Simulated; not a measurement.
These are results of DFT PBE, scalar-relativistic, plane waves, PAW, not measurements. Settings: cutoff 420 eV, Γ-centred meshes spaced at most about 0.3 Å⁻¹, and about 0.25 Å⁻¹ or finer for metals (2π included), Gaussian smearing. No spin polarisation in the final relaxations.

Each of these unrelaxed guesses is relaxed in cell and atoms within its symmetry. A guess keeps its type if space group and coordination stay and the shape of the cell changes little (axis ratios within about 15 %, angles within 6°); the volume may change.

1. Sc4InSb

Space group P4/mmm (No. 123). a = 4.386 Å, b = 4.386 Å, c = 6.331 Å, α = 90.00°, β = 90.00°, γ = 90.00°
```json
{"atom": "Sc", "site": "4i", "symmetry": "2mm.", "x": "0.5000", "y": "0.0000", "z": "0.2657"}
{"atom": "In", "site": "1b", "symmetry": "4/mmm", "x": "0.0000", "y": "0.0000", "z": "0.5000"}
{"atom": "Sb", "site": "1c", "symmetry": "4/mmm", "x": "0.5000", "y": "0.5000", "z": "0.0000"}
```

2. Ta3Al2N5

Space group P-6m2 (No. 187). a = 3.151 Å, b = 3.151 Å, c = 15.460 Å, α = 90.00°, β = 90.00°, γ = 120.00°
| atom | site | symmetry | x | y | z |
| --- | --- | --- | --- | --- | --- |
| Ta | 2g | 3m. | 0.0000 | 0.0000 | 0.9000 |
| Ta | 1b | -6m2 | 0.0000 | 0.0000 | 0.5000 |
| Al | 2g | 3m. | 0.0000 | 0.0000 | 0.7000 |
| N | 2i | 3m. | 0.6667 | 0.3333 | 0.6000 |
| N | 2i | 3m. | 0.6667 | 0.3333 | 0.8000 |
| N | 1e | -6m2 | 0.6667 | 0.3333 | 0.0000 |

3. HfZrS3

Space group R3m:H (No. 160). a = 6.602 Å, b = 6.602 Å, c = 8.121 Å, α = 90.00°, β = 90.00°, γ = 120.00°
| atom | site | symmetry | x | y | z |
| --- | --- | --- | --- | --- | --- |
| Zr | 3a | 3m | 0.3333 | 0.6667 | 0.1849 |
| Hf | 3a | 3m | 0.3333 | 0.6667 | 0.6755 |
| S | 9b | .m | 0.4998 | 0.9997 | 0.0170 |

4. InGaTe3

Space group P6mm (No. 183). a = 4.246 Å, b = 4.246 Å, c = 9.556 Å, α = 90.00°, β = 90.00°, γ = 120.00°
```
atom  site  symmetry       x       y       z
  In    1a       6mm  0.0000  0.0000  0.2412
  Ga    1a       6mm  0.0000  0.0000  0.0564
  Te    2b       3m. 0.3333  0.6667  0.7434
  Te    1a       6mm  0.0000  0.0000  0.8705
```

Question: Which guesses survive the relaxation?

Answer: Guesses 1 and 2 keep their type.

```tsv
guess	kept	start group	end group	V start (Å³/atom)	V end	b/a and c/a, end over start	nearest neighbours start	nearest neighbours end
1	yes	P4/mmm	P4/mmm	20.3	26.6	1.00, 0.97	In 8, Sb 8, Sc 5	In 8, Sb 8, Sc 5
2	yes	P-6m2	P-6m2	13.3	10.2	1.00, 0.97	Al 6, N 6, Ta 6	Al 6, N 6, Ta 6
3	no	R3m	R3m	20.4	27.0	1.00, 1.13	Hf 12, S 2, Zr 6	Hf 3, S 3, Zr 7
4	no	P6mm	P6mm	29.8	44.4	1.00, 0.73	Ga 2, In 1, Te 1/6	Ga 2, In 1, Te 1/6
```

Neighbours count within 15 % of an atom's shortest distance; end groups are read at 0.02 Å (0.05 Å in metals).

These runs have no spin–orbit coupling, which can matter for Hf, Sb, Ta and Te. A magnetic state wasn't ruled out in cells without spin, among them Sc4InSb P4/mmm. Cells relaxed within their symmetry can be saddle points.

In counts of neighbours, a slash parts the counts of unlike sites.

Run times: 4 of the runs behind this (PBE cell relaxation; inputs of 5 to 10 atoms) took 76 s to 3.9 min of wall time each, on one thread of various AMD EPYC and Arm Neoverse processors. Launch command: `dft run input.yaml --threads 1 --pin off --max-ram 2560MiB --backend cpu --events-out ev --progress --plain --runs-dir out`. The hosts were shared, and the program was a development build.
